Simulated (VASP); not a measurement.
# Ga3Sb (P1) in VASP: density of states with PBE

Aim: the density of states of Ga3Sb with PBE.

Everything below comes from runs of VASP 6.6.1. Logs are shortened: lines on timing, memory, paths and dates and some standing lists are left out, and cuts for length are marked.

## Step 1: The crystal as given

The typed cell holds 8 atoms: a = 4.067 Å, b = 5.069 Å, c = 8.621 Å, α = 90.89°, β = 91.63°, γ = 93.30°.

The cell was built by a generator and needn't be a form met in nature.

## Step 2: Density of states, PBE

POSCAR reads:

```
Ga3Sb                                   
1.0
    4.0660359997     -0.0408774448     -0.0520585867
   -0.2410117365      5.0627981555     -0.0341313172
   -0.1355062844     -0.0828458458      8.6199287678
  Ga              Sb            
     6     2
Direct
     0.0212384266133705    0.5102421631180650    0.2541375250881304
     0.0235185115401510    0.5118892046231326    0.7530760095457923
     0.4988768806565255    0.4855984428956202    0.0067220042615360
     0.5001403617708101    0.4861143735645120    0.5057889938703742
     0.0000502865673680    0.9116555388035704    0.0025899061040410
     0.0007109733105062    0.9141409831674518    0.5029951398945347
     0.5104829003275857    0.0573080111004991    0.2527904660731317
     0.5123133692136879    0.0602676627271373    0.7532669051624657
```

INCAR.step1 reads:

```
SYSTEM = Ga3Sb
PREC = Accurate
ENCUT = 520
EDIFF = 1E-6
ISMEAR = 0
SIGMA = 0.1
LREAL = .FALSE.
LASPH = .TRUE.
NELM = 80
ALGO = Normal
ISIF = 2
LWAVE = .FALSE.
LCHARG = .TRUE.
GGA = PE
KPAR = 8
```

KPOINTS.step1 reads:

```
Automatic mesh
0
G
  6 4 4
  0 0 0
```

INCAR.step2 reads:

```
SYSTEM = Ga3Sb
PREC = Accurate
ENCUT = 520
EDIFF = 1E-6
ISMEAR = -5
SIGMA = 0.1
LREAL = .FALSE.
LASPH = .TRUE.
NELM = 80
ALGO = Normal
ISIF = 2
LWAVE = .FALSE.
LCHARG = .FALSE.
GGA = PE
LORBIT = 11
KPAR = 8
NEDOS = 1001
ICHARG = 11
```

KPOINTS.step2 reads:

```
Automatic mesh
0
G
  9 6 6
  0 0 0
```

Potentials or basis: VASP PAW PBE potentials, release 64 (Ga_d, Sb).

Run with:

```bash
$ cat potpaw_PBE.64/Ga_d/POTCAR potpaw_PBE.64/Sb/POTCAR > POTCAR
$ cp INCAR.step1 INCAR
$ cp KPOINTS.step1 KPOINTS
$ mpirun -np 8 vasp_std > vasp.out
$ cp INCAR.step2 INCAR
$ cp KPOINTS.step2 KPOINTS
$ mpirun -np 8 vasp_std > vasp.out
```

OUTCAR:

```text
SYSTEM = Ga3Sb
   PREC = Accurate
   ENCUT = 520
   EDIFF = 1E-6
   ISMEAR = -5
   LREAL = .FALSE.
   LASPH = .TRUE.
   NELM = 80
   ISIF = 2
   GGA = PE
   LORBIT = 11
   ICHARG = 11

 ion  position               nearest neighbor table
   1  0.021  0.510  0.254-   4 2.88   7 3.01   7 3.12   7 3.32
   2  0.024  0.512  0.753-   3 2.89   8 3.00   8 3.12   8 3.32
   3  0.499  0.486  0.007-   5 2.88   2 2.89   8 3.05   7 3.06
   4  0.500  0.486  0.506-   1 2.88   6 2.89   7 3.06   8 3.06
   5  0.000  0.912  0.003-   3 2.88   7 3.00   8 3.02   7 3.09   8 3.11
   6  0.001  0.914  0.503-   4 2.89   8 3.01   7 3.02   8 3.08   7 3.10
   7  0.510  0.057  0.253-   5 3.00   1 3.01   6 3.02   4 3.06   3 3.06   5 3.09   6 3.10   1 3.12
                             1 3.32
   8  0.512  0.060  0.753-   2 3.00   6 3.01   5 3.02   3 3.05   4 3.06   6 3.08   5 3.11   2 3.12
                             2 3.32

  LATTYP: Found a triclinic cell.
 ALAT       =     4.0665747027
 B/A-ratio  =     1.6422198766
 C/A-ratio  =     2.1200623314
 COS(alpha) =     0.0054770814
 COS(beta)  =     0.0284181819
 COS(gamma) =     0.6525714592

  Lattice vectors:

 A1 = (   4.0660359997,  -0.0408774448,  -0.0520585867)
 A2 = (   4.3070477362,  -5.1036756003,  -0.0179272695)
 A3 = (   0.1355062844,   0.0828458458,  -8.6199287678)

Analysis of symmetry for initial positions (statically):
=====================================================================
 Subroutine PRICEL returns:
 Original cell was already a primitive cell.

 Routine SETGRP: Setting up the symmetry group for a
 triclinic supercell.

 Subroutine GETGRP returns: Found  1 space group operations
 (whereof  1 operations were pure point group operations)
 out of a pool of  2 trial point group operations.

The static configuration has the point symmetry C_1 .

Analysis of symmetry for dynamics (positions and initial velocities):
=====================================================================
 Subroutine PRICEL returns:
 Original cell was already a primitive cell.

 Routine SETGRP: Setting up the symmetry group for a
 triclinic supercell.

 Subroutine GETGRP returns: Found  1 space group operations
 (whereof  1 operations were pure point group operations)
 out of a pool of  2 trial point group operations.

The dynamic configuration has the point symmetry C_1 .

 Subroutine INISYM returns: Found  1 space group operations
 (whereof  1 operations are pure point group operations),
 and found     1 'primitive' translations

----------------------------------------------------------------------------------------

                                     Primitive cell

  volume of cell :     177.3123

  direct lattice vectors                    reciprocal lattice vectors
     4.066036000 -0.040877445 -0.052058587     0.246108813  0.011742719  0.003981718
    -0.241011736  5.062798156 -0.034131317     0.002011555  0.197628008  0.001931018
    -0.135506284 -0.082845846  8.619928768     0.001494297  0.000853443  0.116041932

  length of vectors
     4.066574703  5.068646443  8.621391845     0.246420968  0.197647679  0.116054691

  position of ions in fractional coordinates (direct lattice)
     0.021238427  0.510242163  0.254137525
     0.023518512  0.511889205  0.753076010
     0.498876881  0.485598443  0.006722004
     0.500140362  0.486114374  0.505788994
     0.000050287  0.911655539  0.002589906
     0.000710973  0.914140983  0.502995140
     0.510482900  0.057308011  0.252790466
     0.512313369  0.060267663  0.753266905

  ion indices of the primitive-cell ions
   primitive index   ion index
                 1           1
                 2           2
                 3           3
                 4           4
                 5           5
                 6           6
                 7           7
                 8           8

----------------------------------------------------------------------------------------

 KPOINTS: Automatic mesh

Automatic generation of k-mesh.
 Grid dimensions read from file:
 generate k-points for:    9    6    6

 Generating k-lattice:

  Cartesian coordinates                     Fractional coordinates (reciprocal lattice)
     0.027345424  0.001304747  0.000442413     0.111111111  0.000000000 -0.000000000
     0.000335259  0.032938001  0.000321836     0.000000000  0.166666667  0.000000000
     0.000249050  0.000142240  0.019340322     0.000000000 -0.000000000  0.166666667

  Length of vectors
     0.027380108  0.032941280  0.019342449

  Shift w.r.t. Gamma in fractional coordinates (k-lattice)
     0.000000000  0.000000000  0.000000000

 TETIRR: Found    972 inequivalent tetrahedra from     1944

 Subroutine IBZKPT returns following result:
 ===========================================

 Found    164 irreducible k-points:

 Following reciprocal coordinates:
            Coordinates               Weight
  0.000000  0.000000  0.000000      1.000000
  0.111111 -0.000000 -0.000000      2.000000
  0.222222  0.000000 -0.000000      2.000000
  0.333333 -0.000000 -0.000000      2.000000
  0.444444  0.000000 -0.000000      2.000000
 -0.000000  0.166667 -0.000000      2.000000
[... 16 lines left out ...]
 -0.111111  0.333333  0.000000      2.000000
 -0.000000  0.500000  0.000000      1.000000
 [... further k-points ...]
   k-points           NKPTS =    164   k-points in BZ     NKDIM =    164   number of bands    NBANDS=     52
   number of dos      NEDOS =   1001   number of ions     NIONS =      8
   total plane-waves  NPLWV =  76800
   dimension x,y,z NGX =    30 NGY =   40 NGZ =   64
   dimension x,y,z NGXF=    60 NGYF=   80 NGZF=  128
   ions per type =               6   2
   NGX,Y,Z   is equivalent  to a cutoff of  12.26, 13.12, 12.34 a.u.
   NGXF,Y,Z  is equivalent  to a cutoff of  24.53, 26.24, 24.68 a.u.
 SYSTEM =  Ga3Sb
   PREC   = accura    normal or accurate (medium, high low for compatibility)
   ISTART =      0    job   : 0-new  1-cont  2-samecut
   ICHARG =     11    charge: 1-file 2-atom 10-const
   ISPIN  =      1    spin polarized calculation?
   LNONCOLLINEAR =      F non collinear calculations
   LSORBIT =      F    spin-orbit coupling
   LASPH  =      T    aspherical Exc in radial PAW
   ENCUT  =  520.0 eV  38.22 Ry    6.18 a.u.   7.56  9.42 16.03*2*pi/ulx,y,z
   NELM   =     80;   NELMIN=  2; NELMDL=  0     # of ELM steps
   EDIFF  = 0.1E-05   stopping-criterion for ELM
   LREAL  =      F    real-space projection
   EDIFFG = 0.1E-04   stopping-criterion for IOM
   NSW    =      0    number of steps for IOM
   IBRION =     -1    ionic relax: 0-MD 1-quasi-New 2-CG
   NFREE  =      0    steps in history (QN), initial steepest desc. (CG)
   ISIF   =      2    stress and relaxation
   ISYM   =      2    0-nonsym 1-usesym 2-fastsym
   POTIM  = 0.5000    time-step for ionic-motion
   TEBEG  =    0.0;   TEEND  =   0.0 temperature during run
   PSTRESS=    0.0 pullay stress
   NELECT =      88.0000    total number of electrons
   NUPDOWN=      -1.0000    fix difference up-down
   EMIN   =  10.00;   EMAX   =-10.00  energy-range for DOS
   EFERMI =   0.00;   METHOD = LEGACY
   ISMEAR =    -5;   SIGMA  =   0.10  broadening in eV -4-tet -1-fermi 0-gaus
   EFERMI_NEDOS =   21; number of points for ismear=-14 and -15
   IALGO  =     38    algorithm
   IMIX   =      4    mixing-type and parameters
     AMIX     =   0.40;   BMIX     =  1.00
     AMIX_MAG =   1.60;   BMIX_MAG =  1.00
  volume/ion in A,a.u.               =      22.16       149.57
  Fermi-wavevector in a.u.,A,eV,Ry     =   1.296152  2.449373 22.857937  1.680011
  Thomas-Fermi vector in A             =   2.427627
   LORBIT       =     11    0 simple, 1 ext, 2 COOP (PROOUT), +10 PAW based schemes
   GGA     = PE    functional components
   LHFCALC =     F    Hartree Fock is set to
   AEXX    =    0.0000 exact exchange contribution
   IVDW    =     0    specifies the selected vdW correction
   LEPSILON=     F    determine dielectric tensor
   LRPA    =     F    only Hartree local field effects (RPA)
 non-spin polarized calculation
 Fermi weights with tetrahedron method with Bloechl corrections
  energy-cutoff  :      520.00
  volume of cell :      177.31
 maximum number of plane-waves:      4803

 number of electron      88.0000032 magnetization

 Free energy of the ion-electron system (eV)
  ---------------------------------------------------
  ext. energy  EPLUGINS =         0.00000000
  ---------------------------------------------------
  free energy    TOTEN  =       -25.18628287 eV

  energy without entropy =      -25.18628287  energy(sigma->0) =      -25.18628287

 E-fermi :   5.8639     XC(G=0): -10.4422

 val. band max:        6.1651336169   @ k =   0.2222   0.5000   0.5000
 cond. band min:       5.6321792697   @ k =   0.3333   0.1667   0.5000
 fundamental gap:     -0.5329543473
 Fermi energy:         5.8639028197

 k-point     1 :       0.0000    0.0000    0.0000
  band No.  band energies     occupation
      1      -9.1361      2.00000
      2      -9.0986      2.00000
      3      -9.0735      2.00000
      4      -9.0640      2.00000
      5      -9.0629      2.00000
      6      -9.0507      2.00000
[... 44 lines left out ...]
     51       9.9995      0.00000
     52      10.2150      0.00000
[... 1263 lines left out ...]
     51       8.5091      0.00000
     52       8.7383      0.00000

 [... further k-points ...]

------------------------ aborting loop because EDIFF is reached ----------------------------------------

  FORCE on cell =-STRESS in cart. coord.  units (eV):
  Direction    XX          YY          ZZ          XY          YZ          ZX
  --------------------------------------------------------------------------------------
  -------------------------------------------------------------------------------------
  Total        1.1869284      0.0904426     -0.2535590      0.2202352     -0.2280605      0.2282485
  in kB       10.7249707      0.8172302     -2.2911344      1.9900242     -2.0607325      2.0624314
  external PRESSURE =       3.0836888 kB  Pullay stress =       0.0000000 kB

 VOLUME and BASIS-vectors are now :
 -----------------------------------------------------------------------------
  energy-cutoff  :      520.00
  volume of cell :      177.31
      direct lattice vectors                 reciprocal lattice vectors
     4.066036000 -0.040877445 -0.052058587     0.246108813  0.011742719  0.003981718
    -0.241011736  5.062798156 -0.034131317     0.002011555  0.197628008  0.001931018
    -0.135506284 -0.082845846  8.619928768     0.001494297  0.000853443  0.116041932

 POSITION                                       TOTAL-FORCE (eV/Angst)
 -----------------------------------------------------------------------------------
     -0.07106      2.56133      2.17213        -0.016888     -0.035892     -0.000131
     -0.12979      2.52824      6.47277        -0.013545     -0.041166      0.001737
      1.91051      2.43754      0.01540         0.026551     -0.006896      0.007490
      1.84789      2.39875      4.31724         0.028284     -0.009215      0.006744
     -0.21987      4.61531     -0.00879        -0.019425     -0.025717     -0.004367
     -0.28559      4.58641      4.30454        -0.019945     -0.019484     -0.008522
      2.02758      0.24833      2.15050         0.006120      0.059472     -0.003207
      1.96649      0.22178      6.46438         0.008849      0.078898      0.000256
 -----------------------------------------------------------------------------------
    total drift:                               -0.005831     -0.002468     -0.006011

  FREE ENERGIE OF THE ION-ELECTRON SYSTEM (eV)
  ---------------------------------------------------
  free  energy   TOTEN  =       -25.1862828720 eV

  energy  without entropy=      -25.1862828720  energy(sigma->0) =      -25.18628287

 total charge

# of ion       s       p       d       tot
------------------------------------------
    1        1.062   0.481   9.951  11.494
    2        1.062   0.481   9.951  11.493
    3        1.064   0.484   9.949  11.497
    4        1.064   0.484   9.949  11.497
    5        1.046   0.497   9.952  11.495
    6        1.048   0.495   9.952  11.494
    7        1.215   1.125   0.036   2.376
    8        1.215   1.126   0.036   2.376
--------------------------------------------------
tot          8.775   5.172  59.775  73.722
```

It took 1.9 min on 8 MPI ranks of Intel Xeon 6975P-C (Granite Rapids), shared host; peak memory 1.1 GiB.

Results:

```yaml
Valence_electrons_inside_the_program's_atomic_spheres: Ga 11.49, 11.50; Sb 2.38
```

States per cell in windows of 1 eV (zero at the Fermi level; states under -8 eV left out):
```
from (eV)  total  Sb7_p  Sb8_p  Ga1_p  Ga4_p  Ga3_p  Ga2_p
     -8.0   2.30   0.04   0.04   0.02   0.02   0.02   0.02
     -7.0   1.79   0.04   0.04   0.01   0.02   0.02   0.01
     -6.0   3.31   0.09   0.09   0.03   0.03   0.03   0.03
     -5.0   2.49   0.07   0.07   0.03   0.03   0.03   0.03
     -4.0   2.52   0.12   0.12   0.05   0.05   0.05   0.05
     -3.0   3.42   0.23   0.22   0.10   0.09   0.09   0.10
     -2.0   3.84   0.27   0.27   0.11   0.11   0.11   0.11
     -1.0   3.66   0.26   0.26   0.11   0.11   0.11   0.11
      0.0   3.53   0.19   0.19   0.15   0.15   0.15   0.15
      1.0   3.83   0.17   0.17   0.18   0.18   0.18   0.18
      2.0   4.33   0.20   0.20   0.20   0.21   0.21   0.20
      3.0   3.68   0.19   0.19   0.19   0.18   0.18   0.19
      4.0   0.60   0.04   0.04   0.04   0.03   0.03   0.04
```

Caveat: tetrahedron occupations give inexact forces and stress in metals. The run has no spin-orbit coupling, so splittings on Sb are missing.
